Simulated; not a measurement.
**Mg3ZnO4: from a guess to a relaxed structure**

Theory: DFT PBE, scalar-relativistic, plane waves, PAW. Cutoff 420 eV, Gaussian smearing, Γ-centred meshes. Cell and atoms relax first on a coarse mesh, the cell is then made exact in the group found at 0.06 to 0.08 Å, and last on a converged mesh; the steps can't lower the symmetry of their start. No spin polarisation.

The guess for Mg3ZnO4 was proposed by analogy with related compounds (Pm-3m, No. 221). Its size is a guess.

```
Mg Zn O
1.0
     4.43308    0.00000    0.00000
     0.00000    4.43308    0.00000
     0.00000    0.00000    4.43308
Mg Zn O
3 1 4
Direct
  0.50000 0.00000 0.50000
  0.50000 0.50000 0.00000
  0.00000 0.50000 0.50000
  0.00000 0.00000 0.00000
  0.50000 0.00000 0.00000
  0.50000 0.50000 0.50000
  0.00000 0.50000 0.00000
  0.00000 0.00000 0.50000
```

The zero of energy is the elements' standard structures at the same level (O₂ as a molecule); no fitted shifts are applied.

Question: What does it relax into?

Answer: The symmetry stays Pm-3m (No. 221). The volume per atom shrinks by 10.3 %, from 10.9 to 9.8 Å³. The shortest distance goes from 2.22 Å (Mg–O and Zn–O) to 2.14 Å (Mg–O and Zn–O). Conventional cell: a = 4.275 Å. Mg is surrounded by 6 O at 2.14 Å; Zn has 6 O at 2.14 Å; O on a site of symmetry 4/mmm is surrounded by 2 Zn at 2.14 Å and 4 Mg at 2.14 Å; O on a site of symmetry m-3m has 6 Mg at 2.14 Å.

```
CELL_PARAMETERS angstrom
4.27550 0.00000 0.00000
0.00000 4.27550 0.00000
0.00000 0.00000 4.27550
ATOMIC_POSITIONS crystal
Mg 0.50000 0.00000 0.50000
Mg 0.50000 0.50000 0.00000
Mg 0.00000 0.50000 0.50000
Zn 0.00000 0.00000 0.00000
O 0.50000 0.00000 0.00000
O 0.50000 0.50000 0.50000
O 0.00000 0.50000 0.00000
O 0.00000 0.00000 0.50000
```

Question: Give its energy and gap.

Answer: The formation energy is −2.336 eV/atom. The gap on the 6×6×6 mesh of the 8-atom cell is 2.14 eV.

Whether it is stable depends on the other phases of the system, which aren't compared here.

The last run used Gaussian smearing of 0.02 eV. Kohn–Sham gaps at this level usually fall short of measured ones. A later test with randomly moved atoms came back to the same energy, though modes that don't fit the test's cell weren't probed.

Of two of the runs behind this (PBE cell relaxation; inputs of 8 atoms), the shorter needed 9.7 s of wall time and the longer 16 s, on one thread of Intel Xeon at 2.7 GHz. Launch command: `dft run input.yaml --threads 1 --pin off --max-ram 2560MiB --backend cpu --events-out ev --progress --plain --runs-dir out`. The hosts were shared with other jobs. The program was a development build.
